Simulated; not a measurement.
# Mg3ZnO4: the cell at several levels of theory

Cell and atoms of Mg3ZnO4, ordered on the rocksalt lattice (Pm-3m) with 8 atoms a cell are relaxed in turn with PBE and r2SCAN. This is a trial cell built on a prototype, not taken from a measured structure, and it needn't be the compound's ground state.

Program: an electronic-structure code. PAW datasets, plane waves, zero pressure. All values are calculated for a non-magnetic cell, which may be hypothetical.

**1. The system as given**

This is the cell as the run starts from it, not yet at rest; its lengths are not the crystal's.

It is cubic, Pm-3m (No. 221); a = 3.934 Å in the conventional setting, 7.61 Å³ an atom. Around Mg lie 6 O at 1.97 Å; around O lie 4 Mg at 1.97 Å and 2 Zn at 1.97 Å; around Zn lie 6 O at 1.97 Å; around O lie 6 Mg at 1.97 Å.

Structure file:

```
CELL_PARAMETERS angstrom
3.93428 0.00000 0.00000
0.00000 3.93428 0.00000
0.00000 0.00000 3.93428
ATOMIC_POSITIONS crystal
Mg 0.50000 0.00000 0.00000
O 0.00000 0.50000 0.50000
Mg 0.00000 0.50000 0.00000
O 0.50000 0.00000 0.50000
Mg 0.00000 0.00000 0.50000
O 0.50000 0.50000 0.00000
Zn 0.50000 0.50000 0.50000
O 0.00000 0.00000 0.00000
```

**2. PBE: cell and atoms**

The input, input.yaml:

```yaml
crystal:
  lattice:
    - [3.934283, 0.0, 0.0]
    - [0.0, 3.934283, 0.0]
    - [0.0, 0.0, 3.934283]
  atoms:
    - { symbol: Mg, position: [0.5, 0.0, 0.0] }
    - { symbol: O, position: [0.0, 0.5, 0.5] }
    - { symbol: Mg, position: [0.0, 0.5, 0.0] }
    - { symbol: O, position: [0.5, 0.0, 0.5] }
    - { symbol: Mg, position: [0.0, 0.0, 0.5] }
    - { symbol: O, position: [0.5, 0.5, 0.0] }
    - { symbol: Zn, position: [0.5, 0.5, 0.5] }
    - { symbol: O, position: [0.0, 0.0, 0.0] }
kpoints:
  mp_grid: { grid: [6, 6, 6] }
hamiltonian:
  xc: pbe
scf:
  occupations: { method: fermi_dirac, width: 0.02 }
relax:
  f_tol: 0.005
  cell: {}
```

Command:

```sh
> dft run input.yaml --threads 2 --pin off --max-ram 29491MiB --backend cpu --events-out ev --progress --plain --runs-dir out
```

What it wrote:

```text
Engine: dft, x86_64-unknown-linux-gnu
Pseudopotentials: kind: paw
Pseudopotential: Mg, paw, valence charge 10, recommended cutoff 420 eV (normal), Mg.paw
Pseudopotential: O, paw, valence charge 6, recommended cutoff 420 eV (normal), O.paw
Pseudopotential: Zn, paw, valence charge 12, recommended cutoff 420 eV (normal), Zn.paw
Functional definition: PBE
  parameter kappa = 0.804
  parameter beta = 0.06672455060314922
  exchange = pbe_x(kappa = kappa, mu = beta*pi^2/3)
  correlation = pbe_c(beta = beta)
Crystal: 8 atoms, lattice volume = 60.897 Å³
Basis set: ecut = 420 eV, 1213 PW (Γ), exchange–correlation on 54×54×54 points (8 copies of the dense FFT grid, shifted against one another)
Bands: 41, of which v1, the nominal top of the filled ones, is band 33 counted from 1 (32 counted from 0)
Symmetry: 48 space group operations
Space group: Pm-3m (ITA 221), of the structure as read, at distance tolerance 3.9e-5 Å
k-points: 20 of 216
Non-local potential: Mg, projectors of the file, l = 0: 3, l = 1: 2, l = 2: 1
Non-local potential: O, projectors of the file, l = 0: 2, l = 1: 2, l = 2: 1
Non-local potential: Zn, projectors of the file, l = 0: 2, l = 1: 2, l = 2: 3, l = 3: 1
PAW form: soft (Blöchl's): semilocal exchange-correlation on the pseudo side does not see the compensation charge
PAW one-centre angular grid: Mg, 110 points (default); XC on 64 Gauss nodes
PAW one-centre angular grid: O, 110 points (default); XC on 64 Gauss nodes
PAW one-centre angular grid: Zn, 590 points (default); XC on 64 Gauss nodes
Initial density: superposition of atomic densities (neutral atoms: chi_scale 0, normalization atom), corrected by the library's trained network
Initial wavefunctions: pseudopotential atomic-orbital guess
Functional: x = pbe(κ = 0.804, μ = 0.2195149727645171), c = pbe(β = 0.06672455060314922)
SCF iter   1: F=—  HF=-11366.194373 eV  |F-HF|=—  |Δ(HF+E_count)|=         —  Δρ=4.71e-3  dr2=1.13e-2  ethr=1.77e-3  ⟨swp⟩=6.2  Hψ=3444  notcnv=0
preconditioner: auto → Resta (q_TF=auto, 2.765 Å⁻¹)  ε∞=4.2  [insulator: Δε(μ)=3.657 eV  Ē_g=17.321 eV  σ=0.020 eV  W_gap=1.00  n_scr=18 (ndim 8)  ℏωp=30.8 eV  f_vac=0.000  D(μ)=0.00/eV (n_scr^D=0)  ε∞_Penn≈4.2]
SCF iter   2: F=—  HF=-11366.190818 eV  |F-HF|=—  |Δ(HF+E_count)|=   3.55e-3  Δρ=1.46e-3  dr2=1.15e-3  ethr=1.71e-5  ⟨swp⟩=2.0  Hψ=1408  notcnv=0  defer=58
SCF iter   3: F=—  HF=-11366.190454 eV  |F-HF|=—  |Δ(HF+E_count)|=   3.64e-4  Δρ=1.05e-3  dr2=6.73e-4  ethr=1.74e-6  ⟨swp⟩=2.0  Hψ=1126  notcnv=0  defer=58
SCF iter   4: F=—  HF=-11366.190231 eV  |F-HF|=—  |Δ(HF+E_count)|=   2.23e-4  Δρ=3.08e-4  dr2=7.35e-5  ethr=1.02e-6  ⟨swp⟩=2.0  Hψ=1144  notcnv=0  defer=58
SCF iter   5: F=—  HF=-11366.190870 eV  |F-HF|=—  |Δ(HF+E_count)|=   6.39e-4  Δρ=1.56e-4  dr2=1.13e-5  ethr=1.11e-7  ⟨swp⟩=2.0  Hψ=1422  notcnv=0  defer=58
SCF iter   6: F=—  HF=-11366.190870 eV  |F-HF|=—  |Δ(HF+E_count)|=   1.82e-7  Δρ=6.91e-5  dr2=2.20e-6  ethr=1.71e-8  ⟨swp⟩=2.0  Hψ=1167  notcnv=0  defer=58
SCF iter   7: F=-11366.190870 eV  HF=-11366.190869 eV  |F-HF|=8.66e-8  |Δ(HF+E_count)|=   5.97e-7  Δρ=1.45e-5  dr2=5.31e-8  ethr=1.52e-10  ⟨swp⟩=3.1  Hψ=3366  notcnv=0
SCF 1 converged in 7 iterations: F = -11366.190870 eV  dr2 = 5.31e-8
relax step   1: F+E_penalty+E_count = -11366.19086952 eV  Δ(F+E_penalty+E_count) = +0.000e0 eV  max|allowed force component| = 3.001e-28 eV/Å  Δτ_max = 0.0000 Å  P = +64.781 GPa  Ω = 60.897 Å³  (7 SCF iters, dr2 threshold 1.00e-7 eV, accepted)
Crystal: 8 atoms, lattice volume = 66.460 Å³
Basis set: ecut = 420 eV, 1309 PW (Γ), exchange–correlation on 54×54×54 points (8 copies of the dense FFT grid, shifted against one another)
Initial density: handed on by an earlier stage of this run
Initial wavefunctions: those handed on with the density
iter 1 solved again at ethr=1.74e-4 eV; its pass at ethr=3.10e-3 eV (dr2=1.15e-1 eV) is discarded
SCF iter   1: F=—  HF=-11367.878271 eV  |F-HF|=—  |Δ(HF+E_count)|=         —  Δρ=1.50e-2  dr2=1.14e-1  ethr=1.74e-4  ⟨swp⟩=2.2  Hψ=3935  notcnv=0
preconditioner: auto → Resta (q_TF=auto, 2.725 Å⁻¹)  ε∞=4.3  [insulator: Δε(μ)=2.967 eV  Ē_g=16.362 eV  σ=0.020 eV  W_gap=1.00  n_scr=26 (ndim 8)  ℏωp=29.5 eV  f_vac=0.000  D(μ)=0.00/eV (n_scr^D=0)  ε∞_Penn≈4.3]
SCF iter   2: F=—  HF=-11367.842707 eV  |F-HF|=—  |Δ(HF+E_count)|=   3.56e-2  Δρ=3.14e-3  dr2=5.03e-3  ethr=1.72e-4  ⟨swp⟩=2.0  Hψ=1365  notcnv=0
SCF iter   3: F=—  HF=-11367.842234 eV  |F-HF|=—  |Δ(HF+E_count)|=   4.73e-4  Δρ=1.73e-3  dr2=1.47e-3  ethr=7.61e-6  ⟨swp⟩=2.4  Hψ=1510  notcnv=0
SCF iter   4: F=—  HF=-11367.842609 eV  |F-HF|=—  |Δ(HF+E_count)|=   3.75e-4  Δρ=5.49e-4  dr2=1.15e-4  ethr=2.23e-6  ⟨swp⟩=2.0  Hψ=1352  notcnv=0
SCF iter   5: F=—  HF=-11367.843459 eV  |F-HF|=—  |Δ(HF+E_count)|=   8.50e-4  Δρ=2.35e-4  dr2=2.74e-5  ethr=1.74e-7  ⟨swp⟩=2.0  Hψ=1437  notcnv=0
SCF iter   6: F=—  HF=-11367.843455 eV  |F-HF|=—  |Δ(HF+E_count)|=   3.97e-6  Δρ=6.30e-5  dr2=2.89e-6  ethr=4.14e-8  ⟨swp⟩=2.0  Hψ=1149  notcnv=0
SCF iter   7: F=-11367.843455 eV  HF=-11367.843455 eV  |F-HF|=9.14e-8  |Δ(HF+E_count)|=   4.74e-7  Δρ=2.67e-5  dr2=3.15e-7  ethr=1.21e-9  ⟨swp⟩=4.8  Hψ=3005  notcnv=0
SCF 2 converged in 7 iterations: F = -11367.843455 eV  dr2 = 3.15e-7
relax step   2: F+E_penalty+E_count = -11367.84345527 eV  Δ(F+E_penalty+E_count) = -1.653e0 eV  max|allowed force component| = 9.710e-29 eV/Å  Δτ_max = 0.0000 Å  P = +33.979 GPa  Ω = 66.460 Å³  energy of the carried Pulay correction = -2.886e-2 eV  (7 SCF iters, dr2 threshold 8.00e-7 eV, accepted)
Crystal: 8 atoms, lattice volume = 73.892 Å³
Basis set: ecut = 420 eV, 1419 PW (Γ), exchange–correlation on 54×54×54 points (8 copies of the dense FFT grid, shifted against one another)
iter 1 solved again at ethr=1.96e-4 eV; its pass at ethr=3.10e-3 eV (dr2=1.29e-1 eV) is discarded
SCF iter   1: F=—  HF=-11368.738770 eV  |F-HF|=—  |Δ(HF+E_count)|=         —  Δρ=1.51e-2  dr2=1.28e-1  ethr=1.96e-4  ⟨swp⟩=1.9  Hψ=4487  notcnv=0
preconditioner: auto → Resta (q_TF=auto, 2.677 Å⁻¹)  ε∞=4.3  [insulator: Δε(μ)=2.332 eV  Ē_g=15.332 eV  σ=0.020 eV  W_gap=1.00  n_scr=26 (ndim 8)  ℏωp=28.0 eV  f_vac=0.000  D(μ)=0.00/eV (n_scr^D=0)  ε∞_Penn≈4.3]
SCF iter   2: F=—  HF=-11368.701413 eV  |F-HF|=—  |Δ(HF+E_count)|=   3.74e-2  Δρ=3.46e-3  dr2=6.80e-3  ethr=1.94e-4  ⟨swp⟩=2.3  Hψ=1369  notcnv=0
SCF iter   3: F=—  HF=-11368.701134 eV  |F-HF|=—  |Δ(HF+E_count)|=   2.80e-4  Δρ=2.05e-3  dr2=2.63e-3  ethr=1.03e-5  ⟨swp⟩=2.8  Hψ=1588  notcnv=0
SCF iter   4: F=—  HF=-11368.701754 eV  |F-HF|=—  |Δ(HF+E_count)|=   6.20e-4  Δρ=6.94e-4  dr2=2.55e-4  ethr=3.98e-6  ⟨swp⟩=2.1  Hψ=1331  notcnv=0
SCF iter   5: F=—  HF=-11368.702762 eV  |F-HF|=—  |Δ(HF+E_count)|=   1.01e-3  Δρ=2.28e-4  dr2=2.76e-5  ethr=3.87e-7  ⟨swp⟩=3.0  Hψ=1804  notcnv=0
SCF iter   6: F=—  HF=-11368.702756 eV  |F-HF|=—  |Δ(HF+E_count)|=   5.86e-6  Δρ=5.66e-5  dr2=2.63e-6  ethr=4.19e-8  ⟨swp⟩=2.0  Hψ=1157  notcnv=0
SCF iter   7: F=-11368.702757 eV  HF=-11368.702757 eV  |F-HF|=1.29e-7  |Δ(HF+E_count)|=   9.96e-7  Δρ=3.20e-5  dr2=4.58e-7  ethr=1.21e-9  ⟨swp⟩=4.9  Hψ=3052  notcnv=0
SCF 3 converged in 7 iterations: F = -11368.702757 eV  dr2 = 4.58e-7
relax step   3: F+E_penalty+E_count = -11368.70275658 eV  Δ(F+E_penalty+E_count) = -8.593e-1 eV  max|allowed force component| = 1.049e-29 eV/Å  Δτ_max = 0.0000 Å  P = +6.579 GPa  Ω = 73.892 Å³  energy of the carried Pulay correction = -6.371e-2 eV  (7 SCF iters, dr2 threshold 8.00e-7 eV, accepted)
[... from here on, the SCF cycles and remarks between the steps are left out ...]
relax step   4: F+E_penalty+E_count = -11368.73813641 eV  Δ(F+E_penalty+E_count) = -3.538e-2 eV  max|allowed force component| = 4.013e-29 eV/Å  Δτ_max = 0.0000 Å  P = -0.760 GPa  Ω = 76.556 Å³  energy of the carried Pulay correction = -7.530e-2 eV  (6 SCF iters, dr2 threshold 8.00e-7 eV, accepted)
relax step   5: F+E_penalty+E_count = -11368.74008908 eV  Δ(F+E_penalty+E_count) = -1.953e-3 eV  max|allowed force component| = 1.191e-29 eV/Å  Δτ_max = 0.0000 Å  P = +0.000 GPa  Ω = 76.262 Å³  energy of the carried Pulay correction = -7.405e-2 eV  (6 SCF iters, dr2 threshold 8.00e-7 eV, accepted)
relax step   6: F+E_penalty+E_count = -11368.97275833 eV  Δ(F+E_penalty+E_count) = -2.327e-1 eV  max|allowed force component| = 4.593e-30 eV/Å  Δτ_max = 0.0000 Å  P = +3.934 GPa  Ω = 76.262 Å³  stress off target by 3.93e0 GPa  SCF on the basis re-selected at this cell (its energy is not comparable with the rows above)  (10 SCF iters)
relax step   7: F+E_penalty+E_count = -11368.98744601 eV  Δ(F+E_penalty+E_count) = -1.469e-2 eV  max|allowed force component| = 9.475e-30 eV/Å  Δτ_max = 0.0000 Å  P = +0.671 GPa  Ω = 77.790 Å³  energy of the carried Pulay correction = -7.013e-3 eV  (6 SCF iters, dr2 threshold 8.00e-7 eV, accepted)
relax step   8: F+E_penalty+E_count = -11368.98652858 eV  Δ(F+E_penalty+E_count) = +9.174e-4 eV  max|allowed force component| = 3.440e-29 eV/Å  Δτ_max = 0.0000 Å  P = +0.025 GPa  Ω = 78.112 Å³  energy of the carried Pulay correction = -8.626e-3 eV  (6 SCF iters, dr2 threshold 8.00e-7 eV, accepted)
relax step   9: F+E_penalty+E_count = -11368.99567972 eV  Δ(F+E_penalty+E_count) = -9.151e-3 eV  max|allowed force component| = 2.435e-29 eV/Å  Δτ_max = 0.0000 Å  P = +0.067 GPa  Ω = 78.112 Å³  stress off target by 6.66e-2 GPa  SCF on the basis re-selected at this cell (its energy is not comparable with the rows above)  (7 SCF iters)
relax step  10: F+E_penalty+E_count = -11368.99554829 eV  Δ(F+E_penalty+E_count) = +1.314e-4 eV  max|allowed force component| = 1.134e-29 eV/Å  Δτ_max = 0.0000 Å  P = +0.001 GPa  Ω = 78.145 Å³  energy of the carried Pulay correction = -1.384e-4 eV  (6 SCF iters, dr2 threshold 1.11e-8 eV, accepted)
iter 1 solved again at ethr=8.49e-9 eV; its pass at ethr=3.10e-3 eV (dr2=5.60e-6 eV) is discarded
SCF iter   1: F=—  HF=-11368.997248 eV  |F-HF|=—  |Δ(HF+E_count)|=         —  Δρ=2.68e-5  dr2=1.43e-7  ethr=8.49e-9  ⟨swp⟩=3.2  Hψ=5875  notcnv=0
SCF iter   2: F=—  HF=-11368.995820 eV  |F-HF|=—  |Δ(HF+E_count)|=   1.43e-3  Δρ=1.50e-5  dr2=5.21e-8  ethr=2.17e-10  ⟨swp⟩=3.2  Hψ=2054  notcnv=0
SCF iter   3: F=—  HF=-11368.995820 eV  |F-HF|=—  |Δ(HF+E_count)|=   3.66e-9  Δρ=9.51e-6  dr2=1.91e-8  ethr=7.89e-11  ⟨swp⟩=2.3  Hψ=1206  notcnv=0
SCF iter   4: F=—  HF=-11368.995820 eV  |F-HF|=—  |Δ(HF+E_count)|=   1.14e-8  Δρ=2.15e-6  dr2=8.94e-10  ethr=2.89e-11  ⟨swp⟩=2.0  Hψ=1465  notcnv=0
SCF iter   5: F=—  HF=-11368.995820 eV  |F-HF|=—  |Δ(HF+E_count)|=   1.48e-9  Δρ=7.05e-7  dr2=2.05e-10  ethr=1.36e-12  ⟨swp⟩=2.0  Hψ=1477  notcnv=0
SCF iter   6: F=-11368.995820 eV  HF=-11368.995820 eV  |F-HF|=1.09e-11  |Δ(HF+E_count)|=  1.24e-10  Δρ=4.74e-7  dr2=6.55e-11  ethr=1.00e-12  ⟨swp⟩=4.0  Hψ=2626  notcnv=0
SCF 11 converged in 6 iterations: F = -11368.995820 eV  dr2 = 6.55e-11
relax step  11: F+E_penalty+E_count = -11368.99582049 eV  Δ(F+E_penalty+E_count) = -2.722e-4 eV  max|allowed force component| = 7.379e-30 eV/Å  Δτ_max = 0.0000 Å  P = +0.001 GPa  Ω = 78.145 Å³  stress off target by 1.00e-3 GPa  SCF on the basis re-selected at this cell (its energy is not comparable with the rows above)  (6 SCF iters)
basis re-selected at this cell: Δ(F+E_penalty+E_count) = -2.722e-4 eV, ΔP = +0.000 GPa vs the last step (what re-selecting the basis moved, of the pressure what is left beyond the Pulay correction that the steps carried, after the strain that the cell walked since its last selection, with what the two solves' SCF thresholds leave and, on support functions, any second-order correction that the steps lacked; it is no measure of the basis error at this ecutwfc). This SCF's stress stands 1.00e-3 GPa from its target on what of the cell is left free (relax.cell.stress_tol is 5.00e-2 GPa) and its largest allowed force component is 7.38e-30 eV/Å (relax.f_tol is 5.00e-3 eV/Å): within both
SCF converged after 6 iterations
Free energy (F): -11368.995820 eV
Harris-Foulkes:  -11368.995820 eV  (|F-HF|=1.09e-11)
Internal energy: -11368.995820 eV  (E = F + TS)
E sigma→0 (E₀):  -11368.995820 eV
Fermi energy:    10.034011 eV
--- Per-component energies (eV) ---
  E_band       = -826.564579
  E_kinetic    = 1070.599758
  E_local      = -6618.488359  (includes V_loc(G=0)·N_el)
  E_nonlocal   = 1097.499843
  E_hartree    = 2402.137508
  E_xc         = -524.925490
  E_vxc        = -548.565290  (∫ρ·V_xc dr)
  E_paw        = -3342.653096  (= ΣΔE_a)
  E_vpaw       = -631.895072  (= ΣTr[D̂ρ^β])
  E_aug_tail   = 0.009267  (compensation charges beyond the density's cutoff)
  E_ewald      = -5453.175251
  E_smearing   = -0.000000  (= −TS)
  E_closure    = 0.000000  (closes the sum)
  Σ components = -11368.995820   (vs F -11368.995820, Δ=0.00e0)
--- Forces (eV/Å), atoms counted from 1 ---
  atom   1  Mg    -0.00000000     0.00000000     0.00000000
  atom   2  O     -0.00000000     0.00000000     0.00000000
  atom   3  Mg    -0.00000000    -0.00000000     0.00000000
  atom   4  O     -0.00000000     0.00000000    -0.00000000
  atom   5  Mg    -0.00000000    -0.00000000     0.00000000
  atom   6  O      0.00000000    -0.00000000    -0.00000000
  atom   7  Zn     0.00000000     0.00000000     0.00000000
  atom   8  O      0.00000000    -0.00000000    -0.00000000
  max |Σ_I F_I| component: 1.46e-29 eV/Å
--- Stress (GPa, compression-positive) ---
        0.001000       0.000000       0.000000
        0.000000       0.001000      -0.000000
        0.000000      -0.000000       0.001000
  P = ⅓ Tr σ = 0.0010 GPa (0.010 kbar)
--- Relaxed structure (8 steps of the walk, 8 accepted, 3 SCFs on fresh bases) ---
  F+E_penalty+E_count = -11368.99582049 eV   max|allowed force component| = 7.379e-30 eV/Å   (the final SCF, on the basis selected at the relaxed cell)
  cell:  # Å, volume = 78.1451 Å³
    - [4.275305641389676, -2.6762401518880966e-33, -1.9740781929969167e-33]
    - [-4.6021700962753314e-33, 4.275305641389676, -7.7037197775489426e-34]
    - [-3.0012408300034427e-33, -7.7037197775489426e-34, 4.275305641389676]
  atoms:
    - { symbol: Mg, position: [0.5, -3.059531343384431e-36, 1.4277812936002352e-34] }
    - { symbol: O, position: [-1.3461937911085008e-34, 0.5, 0.5] }
    - { symbol: Mg, position: [-3.956993870831534e-34, 0.5, 1.223812537371899e-35] }
    - { symbol: O, position: [0.5, 2.957546965308393e-35, 0.5] }
    - { symbol: Mg, position: [-1.346193791105816e-34, -2.6413953931609877e-34, 0.5] }
    - { symbol: O, position: [0.5, 0.5, -2.039687562285659e-35] }
    - { symbol: Zn, position: [0.5, 0.5, 0.5] }
    - { symbol: O, position: [6.119062686947768e-35, -5.201203283807568e-35, 1.223812537370418e-35] }
```

Wall time 12 s (2 threads of AMD EPYC 7R13 (Zen 3), shared host); peak memory 0.41 GiB.

Step by step:

```csv
step,energy change (meV/atom),largest force (eV/Å),pressure (GPa),volume (Å³/atom)
1,0.0,0.0000,64.78,7.612
2,-206.6,0.0000,33.98,8.308
3,-314.0,0.0000,6.58,9.236
4,-318.4,0.0000,-0.76,9.569
5,-318.7,0.0000,0.00,9.533
6,-347.7,0.0000,3.93,9.533
7,-349.6,0.0000,0.67,9.724
8,-349.5,0.0000,0.02,9.764
9,-350.6,0.0000,0.07,9.764
10,-350.6,0.0000,0.00,9.768
11,-350.6,0.0000,0.00,9.768
```

Steps 6, 9 solve the same cell on a plane-wave basis chosen anew, so the energy can jump there without a move.

The table lists every geometry solved, with passes on a fresh basis, whose energies don't compare exactly with the rows above.

|  | before | after | change |
| --- | --- | --- | --- |
| a (Å) | 3.934 | 4.275 | +8.67 % |
| volume (Å³/atom) | 7.612 | 9.768 | +28.32 % |
| shortest distance (Å) | 1.967 | 2.138 | +8.67 % |
| space group | Pm-3m | Pm-3m | same |

[end of part 1 of 2]
